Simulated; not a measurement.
**Reading a calculation: rocksalt-structured LaAs**

**The experiment.** The Crystallography Open Database holds a cell as deposited of cubic LaAs (space group Fm-3m), temperature not stated (1993): a = 6.151 Å, 29.09 Å³/atom.

Level of theory: DFT, r²SCAN, scalar-relativistic, no spin polarisation; plane waves to 500 eV with PAW datasets, 10×10×10 k-mesh, Gaussian smearing of 0.05 eV; PAW files: the program's generated set soft_2.

The start was a prototype's sites filled with these elements; the Crystallography Open Database holds the compound in this structure.

The relaxed structure (symmetry read at 0.01 Å). It takes space group Fm-3m (No. 225, cubic). The conventional cell has a = 6.198 Å, b = 6.198 Å, c = 6.198 Å, α = 90.00°, β = 90.00°, γ = 90.00°. La (site symmetry m-3m) is surrounded by 6 As at 3.10 Å. As (site symmetry m-3m) has 6 La at 3.10 Å as nearest neighbours. (Shells end 15 % past the nearest neighbour.)

Should it be a metal or an insulator?

Formal charges La³⁺, As³⁻ balance and leave closed shells on every ion, so a band insulator is expected, and the gap is 0.08 eV (close to the smearing width).

How ionic is it?

Bader charges against formal ones: La +1.69 (+3), As −1.69 (−3). The cations give up 56 % of the formal charge; Bader charges stay under formal ones because the anions' density reaches into the cations' basins, the more so the higher the formal charge and the softer the anion.

How stiff is it, in energy terms?

B0·V0 = 69.4 GPa × 29.81 Å³ = 12.91 eV/atom sets the scale: near the minimum ΔE ≈ ½ B0 V0 x², with x = V/V0 − 1, and a pressure of 0.7 GPa squeezes the volume by about 1 %. At the ends of the curve: x = −4.1 % predicts 11.1 meV/atom and the run gives 11.9; x = +6.8 % predicts 30.2 meV/atom and the run gives 27.0. The lopsidedness is anharmonic: atoms resist being pushed together more than being pulled apart.

All results together:

* Volume: 29.77 Å³/atom
* Band gap: 0.08 eV (close to the smearing width)
* Smallest direct gap: 0.41 eV
* Bader charges: La 1.69; As -1.69 e
* f electrons (orthogonalised atomic orbitals): La 0.18
* Bulk modulus (Birch–Murnaghan): 69 GPa
* Pressure derivative B0′: 4.0

**Against experiment.** r²SCAN gives 6.198 Å and 29.77 Å³/atom, +2.3 % in volume (+0.8 % in length) from the database's cell. The static lattice lacks zero-point motion and thermal expansion, roughly 0.6 to 1.5 % in volume at 300 K (room temperature assumed) by Grüneisen's rule, γ·3k_BT/(B0·V0) with γ of 1 to 2.5, so this level's own overestimate is larger than the figure, nearer 2.9 to 3.8 %.

Scalar-relativistic only: spin–orbit splittings of the heavy atoms' levels are missing.

Time and hardware: 6 of the runs behind this (r2SCAN single point; inputs of 2 atoms) needed 1.2 to 6.2 s of wall time each (median 1.4 s), on 2 threads of AMD EPYC 9R45 (Zen 5). Launch command: `dft run input.yaml --threads 2 --pin off --max-ram 3072MiB --backend cpu --events-out ev --progress --plain --runs-dir out`. The hosts were shared with other jobs. The program was a development build.
